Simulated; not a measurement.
Calculation for ZrS (zincblende type): DFT, PBE, PAW with the program's default frozen-core files, scalar-relativistic. This run: cell relaxed at zero pressure.

The start is a guessed cell of a prototype that needn't be stable.

Command: `dft run input.yaml --threads 1 --pin off --max-ram 2048MiB --backend cpu --events-out ev --progress --plain --runs-dir out` It took 17 s on 1 thread of Arm Neoverse V1, on a shared host, peak memory 0.37 GiB.

```yaml
crystal:
  lattice:
    - [0.0, 2.8784954232, 2.8784954232]
    - [2.8784954232, 0.0, 2.8784954232]
    - [2.8784954232, 2.8784954232, 0.0]
  atoms:
    - { symbol: Zr, position: [0.0, 0.0, 0.0] }
    - { symbol: S, position: [0.25, 0.25, 0.25] }
kpoints:
  mp_grid: { grid: [13, 13, 13] }
scf:
  occupations: { method: fermi_dirac, width: 0.05 }
hamiltonian:
  xc: pbe
  pseudopotentials: { kind: paw }
output:
  forces: true
  stress: true
relax:
  f_tol: 0.005
  max_steps: 40
  cell: {}
```

Output:

```
Engine: dft
Pseudopotentials: kind: paw
Pseudopotential: Zr, paw, valence charge 12, recommended cutoff 420 eV (normal), Zr.paw
Pseudopotential: S, paw, valence charge 6, recommended cutoff 420 eV (normal), S.paw
Functional definition: PBE
  parameter kappa = 0.804
  parameter beta = 0.06672455060314922
  exchange = pbe_x(kappa = kappa, mu = beta*pi^2/3)
  correlation = pbe_c(beta = beta)
Crystal: 2 atoms, lattice volume = 47.701 Å³
Basis set: ecut = 420 eV, 941 PW (Γ), exchange–correlation on 60×60×60 points (8 copies of the dense FFT grid, shifted against one another)
Bands: 13, of which v1, the nominal top of the filled ones, is band 9 counted from 1 (8 counted from 0)
Symmetry: 24 space group operations
Space group: F-43m (ITA 216), of the structure as read, at distance tolerance 3.6e-5 Å
k-points: 84 of 2197 (time reversal used)
Non-local potential: Zr, projectors of the file, l = 0: 3, l = 1: 2, l = 2: 2, l = 3: 2
Non-local potential: S, projectors of the file, l = 0: 2, l = 1: 2, l = 2: 2
PAW form: soft (Blöchl's): semilocal exchange-correlation on the pseudo side does not see the compensation charge
PAW one-centre angular grid: Zr, 590 points (default); XC on 64 Gauss nodes
PAW one-centre angular grid: S, 110 points (default); XC on 64 Gauss nodes
Initial density: superposition of atomic densities (neutral atoms: chi_scale 0, normalization atom), corrected by the library's trained network
Initial wavefunctions: pseudopotential atomic-orbital guess
Functional: x = pbe(κ = 0.804, μ = 0.2195149727645171), c = pbe(β = 0.06672455060314922)
SCF iter   1: F=—  HF=-5087.874436 eV  |F-HF|=—  |Δ(HF+E_count)|=         —  Δρ=3.79e-3  dr2=7.39e-3  ethr=1.77e-3  ⟨swp⟩=5.3  Hψ=6462  notcnv=0
preconditioner: auto → Kerker (q_TF=auto, 2.319 Å⁻¹)  [metal: Δε(μ)=0.029 eV  Ē_g=7.928 eV  σ=0.050 eV  W_gap=0.15  n_scr=14 (ndim 8)  ℏωp=17.0 eV  f_vac=0.000  D(μ)=2.50/eV (n_scr^D=14)]
SCF iter   2: F=—  HF=-5087.872952 eV  |F-HF|=—  |Δ(HF+E_count)|=   1.48e-3  Δρ=2.34e-3  dr2=3.28e-3  ethr=4.11e-5  ⟨swp⟩=1.1  Hψ=1791  notcnv=0
SCF iter   3: F=—  HF=-5087.872971 eV  |F-HF|=—  |Δ(HF+E_count)|=   1.98e-5  Δρ=4.33e-4  dr2=1.33e-4  ethr=1.82e-5  ⟨swp⟩=2.7  Hψ=1482  notcnv=0
SCF iter   4: F=—  HF=-5087.872993 eV  |F-HF|=—  |Δ(HF+E_count)|=   2.12e-5  Δρ=1.42e-4  dr2=8.85e-6  ethr=7.41e-7  ⟨swp⟩=2.2  Hψ=1334  notcnv=0
SCF iter   5: F=—  HF=-5087.872987 eV  |F-HF|=—  |Δ(HF+E_count)|=   5.57e-6  Δρ=2.01e-5  dr2=1.36e-7  ethr=4.92e-8  ⟨swp⟩=2.1  Hψ=1449  notcnv=0
SCF iter   6: F=-5087.872987 eV  HF=-5087.872987 eV  |F-HF|=1.35e-8  |Δ(HF+E_count)|=   1.96e-7  Δρ=4.58e-6  dr2=1.32e-8  ethr=5.56e-10  ⟨swp⟩=4.0  Hψ=3709  notcnv=0
SCF 1 converged in 6 iterations: F = -5087.872987 eV  dr2 = 1.32e-8
  greatest PAW one-centre occupation: 0.996 electrons in one spin orbital (limit 2), on the Zr atom at site 0 (counted from 0), in its partial waves of l = 0
relax step   1: F+E_penalty+E_count = -5087.87298730 eV  Δ(F+E_penalty+E_count) = +0.000e0 eV  max|allowed force component| = 1.874e-16 eV/Å  Δτ_max = 0.0000 Å  P = -0.444 GPa  Ω = 47.701 Å³  (6 SCF iters, dr2 threshold 1.00e-7 eV, accepted)
Crystal: 2 atoms, lattice volume = 47.404 Å³
Initial density: handed on by an earlier stage of this run
Initial wavefunctions: those handed on with the density
iter 1 solved again at ethr=2.64e-7 eV; its pass at ethr=3.10e-3 eV (dr2=4.76e-5 eV) is discarded
SCF iter   1: F=—  HF=-5087.873348 eV  |F-HF|=—  |Δ(HF+E_count)|=         —  Δρ=2.22e-4  dr2=4.18e-5  ethr=2.64e-7  ⟨swp⟩=2.0  Hψ=7118  notcnv=0
preconditioner: auto → Kerker (q_TF=auto, 2.322 Å⁻¹)  [metal: Δε(μ)=0.019 eV  Ē_g=7.970 eV  σ=0.050 eV  W_gap=0.09  n_scr=14 (ndim 8)  ℏωp=17.1 eV  f_vac=0.000  D(μ)=2.45/eV (n_scr^D=14)]
SCF iter   2: F=—  HF=-5087.873330 eV  |F-HF|=—  |Δ(HF+E_count)|=   1.78e-5  Δρ=1.41e-4  dr2=1.84e-5  ethr=2.32e-7  ⟨swp⟩=1.0  Hψ=1092  notcnv=0
SCF iter   3: F=—  HF=-5087.873326 eV  |F-HF|=—  |Δ(HF+E_count)|=   4.15e-6  Δρ=3.37e-5  dr2=8.13e-7  ethr=1.02e-7  ⟨swp⟩=2.1  Hψ=1424  notcnv=0
SCF iter   4: F=-5087.873327 eV  HF=-5087.873327 eV  |F-HF|=7.22e-8  |Δ(HF+E_count)|=   6.81e-7  Δρ=9.26e-6  dr2=5.21e-8  ethr=1.11e-9  ⟨swp⟩=4.4  Hψ=3764  notcnv=0
SCF 2 converged in 4 iterations: F = -5087.873327 eV  dr2 = 5.21e-8
relax step   2: F+E_penalty+E_count = -5087.87332705 eV  Δ(F+E_penalty+E_count) = -3.397e-4 eV  max|allowed force component| = 1.492e-16 eV/Å  Δτ_max = 0.0000 Å  P = +0.118 GPa  Ω = 47.404 Å³  energy of the carried Pulay correction = +3.476e-5 eV  (4 SCF iters, dr2 threshold 2.00e-7 eV, accepted)
Crystal: 2 atoms, lattice volume = 47.466 Å³
iter 1 solved again at ethr=1.22e-8 eV; its pass at ethr=3.10e-3 eV (dr2=2.19e-6 eV) is discarded
SCF iter   1: F=—  HF=-5087.873353 eV  |F-HF|=—  |Δ(HF+E_count)|=         —  Δρ=5.00e-5  dr2=1.91e-6  ethr=1.22e-8  ⟨swp⟩=2.0  Hψ=7108  notcnv=0
preconditioner: auto → Kerker (q_TF=auto, 2.321 Å⁻¹)  [metal: Δε(μ)=0.019 eV  Ē_g=7.965 eV  σ=0.050 eV  W_gap=0.09  n_scr=14 (ndim 8)  ℏωp=17.0 eV  f_vac=0.000  D(μ)=2.45/eV (n_scr^D=14)]
SCF iter   2: F=—  HF=-5087.873342 eV  |F-HF|=—  |Δ(HF+E_count)|=   1.04e-5  Δρ=3.09e-5  dr2=7.95e-7  ethr=1.06e-8  ⟨swp⟩=1.0  Hψ=1092  notcnv=0
SCF iter   3: F=-5087.873342 eV  HF=-5087.873342 eV  |F-HF|=1.12e-8  |Δ(HF+E_count)|=   2.34e-7  Δρ=6.29e-6  dr2=2.78e-8  ethr=1.93e-10  ⟨swp⟩=3.2  Hψ=4406  notcnv=0
SCF 3 converged in 3 iterations: F = -5087.873342 eV  dr2 = 2.78e-8
relax step   3: F+E_penalty+E_count = -5087.87334221 eV  Δ(F+E_penalty+E_count) = -1.516e-5 eV  max|allowed force component| = 1.469e-16 eV/Å  Δτ_max = 0.0000 Å  P = -0.001 GPa  Ω = 47.466 Å³  energy of the carried Pulay correction = +2.749e-5 eV  (3 SCF iters, dr2 threshold 3.47e-8 eV, accepted)
Initial wavefunctions: pseudopotential atomic-orbital guess (no wavefunctions were taken with the density)
iter 1 solved again at ethr=2.63e-8 eV; its pass at ethr=3.10e-3 eV (dr2=4.73e-6 eV) is discarded
SCF iter   1: F=—  HF=-5087.873327 eV  |F-HF|=—  |Δ(HF+E_count)|=         —  Δρ=7.42e-6  dr2=2.97e-8  ethr=2.63e-8  ⟨swp⟩=3.2  Hψ=9773  notcnv=0
SCF iter   2: F=—  HF=-5087.873316 eV  |F-HF|=—  |Δ(HF+E_count)|=   1.11e-5  Δρ=4.95e-6  dr2=1.57e-8  ethr=1.65e-10  ⟨swp⟩=1.5  Hψ=1226  notcnv=0
SCF iter   3: F=—  HF=-5087.873316 eV  |F-HF|=—  |Δ(HF+E_count)|=   9.88e-9  Δρ=1.35e-6  dr2=1.54e-9  ethr=8.70e-11  ⟨swp⟩=2.3  Hψ=1479  notcnv=0
SCF iter   4: F=—  HF=-5087.873316 eV  |F-HF|=—  |Δ(HF+E_count)|=   1.25e-9  Δρ=4.64e-7  dr2=9.73e-11  ethr=8.56e-12  ⟨swp⟩=2.0  Hψ=1505  notcnv=0
SCF iter   5: F=-5087.873316 eV  HF=-5087.873316 eV  |F-HF|=1.00e-11  |Δ(HF+E_count)|=  1.54e-10  Δρ=1.35e-7  dr2=1.68e-11  ethr=1.00e-12  ⟨swp⟩=5.9  Hψ=4605  notcnv=0
SCF 4 converged in 5 iterations: F = -5087.873316 eV  dr2 = 1.68e-11
relax step   4: F+E_penalty+E_count = -5087.87331582 eV  Δ(F+E_penalty+E_count) = +2.639e-5 eV  max|allowed force component| = 1.446e-16 eV/Å  Δτ_max = 0.0000 Å  P = -0.001 GPa  Ω = 47.466 Å³  stress off target by 1.47e-3 GPa  SCF on the basis re-selected at this cell (its energy is not comparable with the rows above)  (5 SCF iters)
basis re-selected at this cell: Δ(F+E_penalty+E_count) = +2.639e-5 eV, ΔP = -0.000 GPa vs the last step (what re-selecting the basis moved, of the pressure what is left beyond the Pulay correction that the steps carried, after the strain that the cell walked since its last selection, with what the two solves' SCF thresholds leave and, on support functions, any second-order correction that the steps lacked; it is no measure of the basis error at this ecutwfc). This SCF's stress stands 1.47e-3 GPa from its target on what of the cell is left free (relax.cell.stress_tol is 5.00e-2 GPa) and its largest allowed force component is 1.45e-16 eV/Å (relax.f_tol is 5.00e-3 eV/Å): within both
SCF converged after 5 iterations
Free energy (F): -5087.873316 eV
Harris-Foulkes:  -5087.873316 eV  (|F-HF|=1.00e-11)
Internal energy: -5087.853793 eV  (E = F + TS)
E sigma→0 (E₀):  -5087.863554 eV
Entropy (-TS):   -0.019523 eV (-9.762 meV/atom)
Fermi energy:    10.206840 eV
--- Per-component energies (eV) ---
  E_band       = -144.374548
  E_kinetic    = 442.481345
  E_local      = -962.093366  (includes V_loc(G=0)·N_el)
  E_nonlocal   = 108.326933
  E_hartree    = 315.765621
  E_xc         = -259.288874
  E_vxc        = -279.117754  (∫ρ·V_xc dr)
  E_paw        = -3554.581430  (= ΣΔE_a)
  E_vpaw       = -85.502945  (= ΣTr[D̂ρ^β])
  E_aug_tail   = 0.000026  (compensation charges beyond the density's cutoff)
  E_ewald      = -1178.464047
  E_smearing   = -0.019523  (= −TS)
  E_closure    = -0.000000  (closes the sum)
  Σ components = -5087.873316   (vs F -5087.873316, Δ=0.00e0)
--- Forces (eV/Å), atoms counted from 1 ---
  atom   1  Zr     0.00000000    -0.00000000    -0.00000000
  atom   2  S      0.00000000     0.00000000     0.00000000
  max |Σ_I F_I| component: 1.76e-16 eV/Å
--- Stress (GPa, compression-positive) ---
       -0.001473      -0.000000      -0.000000
       -0.000000      -0.001473       0.000000
       -0.000000       0.000000      -0.001473
  P = ⅓ Tr σ = -0.0015 GPa (-0.015 kbar)
--- Relaxed structure (3 steps of the walk, 3 accepted, 1 SCFs on fresh bases) ---
  F+E_penalty+E_count = -5087.87331582 eV   max|allowed force component| = 1.446e-16 eV/Å   (the final SCF, on the basis selected at the relaxed cell)
  cell:  # Å, volume = 47.4662 Å³
    - [1.6305190505265886e-33, 2.8737667975885453, 2.8737667975885453]
    - [2.8737667975885453, 1.1018742021136714e-33, 2.8737667975885453]
    - [2.8737667975885453, 2.8737667975885453, 2.7387624676813793e-33]
  atoms:
    - { symbol: Zr, position: [1.2823941622385978e-34, 1.6726880377025186e-34, 3.847182486715793e-34] }
    - { symbol: S, position: [0.25, 0.25, 0.25] }
```

Next run (the series' base cell), as changes to the input before:

```diff
   lattice:
-    - [0.0, 2.8784954232, 2.8784954232]
-    - [2.8784954232, 0.0, 2.8784954232]
-    - [2.8784954232, 2.8784954232, 0.0]
+    - [0.0, 2.8737667976, 2.8737667976]
+    - [2.8737667976, 0.0, 2.8737667976]
+    - [2.8737667976, 2.8737667976, 0.0]
   atoms:
   mp_grid: { grid: [13, 13, 13] }
+  band_path:
+    path:
+      - [0.0, 0.0, 0.0]
+      - [-0.5, -0.5, 0.0]
+      - [-0.375, -0.375, 0.25]
+      - [-0.375, 0.0, 0.375]
+      - [0.0, 0.0, 0.0]
+      - [0.0, 0.0, 0.5]
+      - [-0.5, -0.25, 0.25]
+      - [-0.5, -0.5, 0.0]
+    npoints: 8
 scf:
   stress: true
-relax:
-  f_tol: 0.005
-  max_steps: 40
-  cell: {}
+  eigenvalues: true
+  populations: true
+  dos: { projected: true, de: 0.2, e_range: [-14, 8] }
```

Results part of the output:

```
SCF 1 converged in 6 iterations: F = -5087.873316 eV  dr2 = 1.25e-8
  greatest PAW one-centre occupation: 0.996 electrons in one spin orbital (limit 2), on the Zr atom at site 0 (counted from 0), in its partial waves of l = 0
NSCF: frozen V_eff on 57 k-points
SCF converged after 6 iterations
Free energy (F): -5087.873316 eV
Harris-Foulkes:  -5087.873316 eV  (|F-HF|=1.37e-8)
Internal energy: -5087.853793 eV  (E = F + TS)
E sigma→0 (E₀):  -5087.863554 eV
Entropy (-TS):   -0.019523 eV (-9.761 meV/atom)
Fermi energy:    10.206898 eV
--- Per-component energies (eV) ---
  E_band       = -144.373411
  E_kinetic    = 442.480961
  E_local      = -962.092412  (includes V_loc(G=0)·N_el)
  E_nonlocal   = 108.326763
  E_hartree    = 315.765060
  E_xc         = -259.288807
  E_vxc        = -279.117672  (∫ρ·V_xc dr)
  E_paw        = -3554.581336  (= ΣΔE_a)
  E_vpaw       = -85.502888  (= ΣTr[D̂ρ^β])
  E_aug_tail   = 0.000026  (compensation charges beyond the density's cutoff)
  E_ewald      = -1178.464047
  E_smearing   = -0.019523  (= −TS)
  E_closure    = 0.000000  (closes the sum)
  Σ components = -5087.873316   (vs F -5087.873316, Δ=0.00e0)
--- Forces (eV/Å), atoms counted from 1 ---
  atom   1  Zr     0.00000000    -0.00000000     0.00000000
  atom   2  S     -0.00000000     0.00000000    -0.00000000
  max |Σ_I F_I| component: 2.45e-16 eV/Å
--- Stress (GPa, compression-positive) ---
       -0.001558       0.000000      -0.000000
        0.000000      -0.001558      -0.000000
       -0.000000      -0.000000      -0.001558
  P = ⅓ Tr σ = -0.0016 GPa (-0.016 kbar)
--- Band table (eV; the first three rows and the last of 84) ---
  k-point 0: bands = ["-39.5528", "-17.6071", "-17.6071", "-17.6071", "-4.6129", "4.8273", "4.8273", "4.8273", "10.2713", "10.4766", "10.4766", "14.3319", "14.3319"]
  k-point 1: bands = ["-39.5524", "-17.6161", "-17.6083", "-17.6083", "-4.5788", "4.7589", "4.8519", "4.8519", "10.4342", "10.4342", "10.4800", "14.1919", "14.3915"]
  k-point 2: bands = ["-39.5511", "-17.6409", "-17.6115", "-17.6115", "-4.4849", "4.6030", "4.9185", "4.9185", "10.3527", "10.3527", "11.0097", "13.8443", "14.4482"]
  k-point 83: bands = ["-39.5422", "-17.7406", "-17.6805", "-17.6553", "-3.8473", "4.5825", "4.9093", "5.7822", "8.7971", "10.1014", "11.4957", "12.3724", "13.4499"]
--- Löwdin populations: 2 sites ---
  site symbol       q [e]
     0     Zr     11.6377
     1      S      6.1893
  spilling = 0.009612 (of n_electrons = 18.000000)
```

Next run (volume at 0.9 of the series' base cell), as changes to the input before:

```diff
   lattice:
-    - [0.0, 2.8737667976, 2.8737667976]
-    - [2.8737667976, 0.0, 2.8737667976]
-    - [2.8737667976, 2.8737667976, 0.0]
+    - [0.0, 2.7745913369, 2.7745913369]
+    - [2.7745913369, 0.0, 2.7745913369]
+    - [2.7745913369, 2.7745913369, 0.0]
   atoms:
   mp_grid: { grid: [13, 13, 13] }
-  band_path:
-    path:
-      - [0.0, 0.0, 0.0]
-      - [-0.5, -0.5, 0.0]
-      - [-0.375, -0.375, 0.25]
-      - [-0.375, 0.0, 0.375]
-      - [0.0, 0.0, 0.0]
-      - [0.0, 0.0, 0.5]
-      - [-0.5, -0.25, 0.25]
-      - [-0.5, -0.5, 0.0]
-    npoints: 8
 scf:
   populations: true
-  dos: { projected: true, de: 0.2, e_range: [-14, 8] }
```

Command: `dft run input.yaml --threads 1 --pin off --max-ram 2048MiB --backend cpu --events-out ev --progress --plain --runs-dir out` It took 6.3 s on 1 thread of Arm Neoverse V1 (shared host), peak memory 0.35 GiB.

Results part of the output:

```
SCF 1 converged in 6 iterations: F = -5087.712493 eV  dr2 = 3.88e-9
  greatest PAW one-centre occupation: 0.996 electrons in one spin orbital (limit 2), on the Zr atom at site 0 (counted from 0), in its partial waves of l = 0
SCF converged after 6 iterations
Free energy (F): -5087.712493 eV
Harris-Foulkes:  -5087.712493 eV  (|F-HF|=2.41e-9)
Internal energy: -5087.695808 eV  (E = F + TS)
E sigma→0 (E₀):  -5087.704150 eV
Entropy (-TS):   -0.016685 eV (-8.342 meV/atom)
Fermi energy:    11.569545 eV
--- Per-component energies (eV) ---
  E_band       = -119.953390
  E_kinetic    = 448.058050
  E_local      = -906.155197  (includes V_loc(G=0)·N_el)
  E_nonlocal   = 108.547827
  E_hartree    = 298.595056
  E_xc         = -261.309305
  E_vxc        = -281.825701  (∫ρ·V_xc dr)
  E_paw        = -3554.845000  (= ΣΔE_a)
  E_vpaw       = -85.769841  (= ΣTr[D̂ρ^β])
  E_aug_tail   = 0.000025  (compensation charges beyond the density's cutoff)
  E_ewald      = -1220.587265
  E_smearing   = -0.016685  (= −TS)
  E_closure    = 0.000000  (closes the sum)
  Σ components = -5087.712493   (vs F -5087.712493, Δ=0.00e0)
--- Forces (eV/Å), atoms counted from 1 ---
  atom   1  Zr     0.00000000    -0.00000000    -0.00000000
  atom   2  S     -0.00000000     0.00000000     0.00000000
  max |Σ_I F_I| component: 2.87e-16 eV/Å
--- Stress (GPa, compression-positive) ---
       11.879152      -0.000000      -0.000000
       -0.000000      11.879152      -0.000000
       -0.000000      -0.000000      11.879152
  P = ⅓ Tr σ = 11.8792 GPa (118.792 kbar)
--- Band table (eV; the first three rows and the last of 84) ---
  k-point 0: bands = ["-37.9014", "-16.0000", "-16.0000", "-16.0000", "-3.5825", "5.8643", "5.8643", "5.8643", "11.8483", "11.8483", "11.9145", "16.1716", "16.1716"]
  k-point 1: bands = ["-37.9005", "-16.0146", "-16.0018", "-16.0018", "-3.5381", "5.7955", "5.8944", "5.8944", "11.7966", "11.7966", "12.1372", "16.0327", "16.2744"]
  k-point 2: bands = ["-37.8982", "-16.0547", "-16.0068", "-16.0068", "-3.4161", "5.6420", "5.9758", "5.9758", "11.6976", "11.6976", "12.6944", "15.7182", "16.4274"]
  k-point 83: bands = ["-37.8823", "-16.2150", "-16.1155", "-16.0761", "-2.5977", "5.6415", "6.0862", "7.1012", "9.9547", "11.4745", "13.0932", "14.0908", "15.4090"]
--- Löwdin populations: 2 sites ---
  site symbol       q [e]
     0     Zr     11.7463
     1      S      6.0797
  spilling = 0.009665 (of n_electrons = 18.000000)
```

Next run (volume at 0.8 of the series' base cell), as changes to the input before:

```diff
   lattice:
-    - [0.0, 2.7745913369, 2.7745913369]
-    - [2.7745913369, 0.0, 2.7745913369]
-    - [2.7745913369, 2.7745913369, 0.0]
+    - [0.0, 2.6677687756, 2.6677687756]
+    - [2.6677687756, 0.0, 2.6677687756]
+    - [2.6677687756, 2.6677687756, 0.0]
   atoms:
```

Results part of the output:

```
SCF 1 converged in 6 iterations: F = -5087.090259 eV  dr2 = 1.07e-9
  greatest PAW one-centre occupation: 0.996 electrons in one spin orbital (limit 2), on the Zr atom at site 0 (counted from 0), in its partial waves of l = 0
SCF converged after 6 iterations
Free energy (F): -5087.090259 eV
Harris-Foulkes:  -5087.090259 eV  (|F-HF|=8.82e-10)
Internal energy: -5087.076223 eV  (E = F + TS)
E sigma→0 (E₀):  -5087.083241 eV
Entropy (-TS):   -0.014036 eV (-7.018 meV/atom)
Fermi energy:    13.233743 eV
--- Per-component energies (eV) ---
  E_band       = -90.087030
  E_kinetic    = 455.401396
  E_local      = -842.791019  (includes V_loc(G=0)·N_el)
  E_nonlocal   = 109.003451
  E_hartree    = 279.822040
  E_xc         = -263.807639
  E_vxc        = -285.167053  (∫ρ·V_xc dr)
  E_paw        = -3555.242568  (= ΣΔE_a)
  E_vpaw       = -86.178192  (= ΣTr[D̂ρ^β])
  E_aug_tail   = 0.000028  (compensation charges beyond the density's cutoff)
  E_ewald      = -1269.461912
  E_smearing   = -0.014036  (= −TS)
  E_closure    = 0.000000  (closes the sum)
  Σ components = -5087.090259   (vs F -5087.090259, Δ=0.00e0)
--- Forces (eV/Å), atoms counted from 1 ---
  atom   1  Zr     0.00000000    -0.00000000    -0.00000000
  atom   2  S     -0.00000000     0.00000000    -0.00000000
  max |Σ_I F_I| component: 3.01e-16 eV/Å
--- Stress (GPa, compression-positive) ---
       31.862950      -0.000000      -0.000000
       -0.000000      31.862950      -0.000000
       -0.000000      -0.000000      31.862950
  P = ⅓ Tr σ = 31.8629 GPa (318.629 kbar)
--- Band table (eV; the first three rows and the last of 84) ---
  k-point 0: bands = ["-35.9190", "-14.0715", "-14.0715", "-14.0715", "-2.2721", "7.1550", "7.1550", "7.1550", "13.4968", "13.4968", "13.9262", "18.3223", "18.3223"]
  k-point 1: bands = ["-35.9175", "-14.0960", "-14.0744", "-14.0744", "-2.2125", "7.0872", "7.1926", "7.1926", "13.4330", "13.4330", "14.1654", "18.1825", "18.4798"]
  k-point 2: bands = ["-35.9132", "-14.1629", "-14.0825", "-14.0825", "-2.0498", "6.9409", "7.2940", "7.2940", "13.3121", "13.3121", "14.7527", "17.9101", "18.7736"]
  k-point 83: bands = ["-35.8832", "-14.4269", "-14.2585", "-14.1956", "-0.9807", "6.9676", "7.5804", "8.7917", "11.3696", "13.1605", "15.0439", "16.1675", "17.8297"]
--- Löwdin populations: 2 sites ---
  site symbol       q [e]
     0     Zr     11.8820
     1      S      5.9425
  spilling = 0.009746 (of n_electrons = 18.000000)
```

The structure type is held throughout; the real material can change phase at far lower pressure.
